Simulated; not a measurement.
Single point with PBE, no spin polarisation. Cutoff 420 eV, PAW datasets, 7×7×13 Γ-centred k mesh, fermi-dirac filling (width 0.1 eV). The cell carries a charge of +1 e on a uniform background.

Computed maps in the lattice plane spanned by a (left to right, 4.58 Å, 14 points from zero) and b (bottom to top, 4.58 Å, 14 points from zero), 90° apart, at height 0.000 along c. The fields are smooth PAW ones with compensation charges, not the true ones near nuclei.

Valence density. Digits on a logarithmic scale: 0 up to 0.03 e/Å³, each further digit a factor of 1.6, 9 from 1.3 e/Å³ up:
```
99953211345699
99653223678879
65543235899986
43333246999985
22222346999974
11234456799863
01356665666531
13689976544321
24799996432222
45899996423333
66899985323455
99788763223569
99965431123599
99964210124699
```

ELF. Ten even steps from '0' (0.01) to '9' (0.89):
```
86310000233126
43100002789712
11000005888971
00000006863893
00000014876883
00000102588872
00256421246520
02788852010000
03886784100000
03983686000000
11798885000001
42179872000013
86213320000136
98410000000148
```

Question: The cell is FeO₂. Which atoms lie within 0.2 Å of this plane, and where (fractions of a and b)?

Answer: Fe at (0.00, 0.00), O at (0.30, 0.30), O at (0.70, 0.70). The whole cell:
```yaml
crystal:
  lattice:
    - [4.57782, 0.00000, 0.00000]
    - [0.00000, 4.57782, 0.00000]
    - [0.00000, 0.00000, 2.60917]
  atoms:
    - { symbol: Fe, position: [0.00000, 0.00000, 0.00000] }
    - { symbol: Fe, position: [0.50000, 0.50000, 0.50000] }
    - { symbol: O, position: [0.30000, 0.30000, 0.00000] }
    - { symbol: O, position: [0.20000, 0.80000, 0.50000] }
    - { symbol: O, position: [0.70000, 0.70000, 0.00000] }
    - { symbol: O, position: [0.80000, 0.20000, 0.50000] }
```

Origin: a known structure type with other elements, at an estimated volume, so it need not be a known compound. Caveats: no spin polarisation, so a magnetic state may lie lower; charged cell with a uniform background.

Run time: the run behind this (6 atoms in its input) took 42 s on one thread (processor not recorded). The program was a development build.
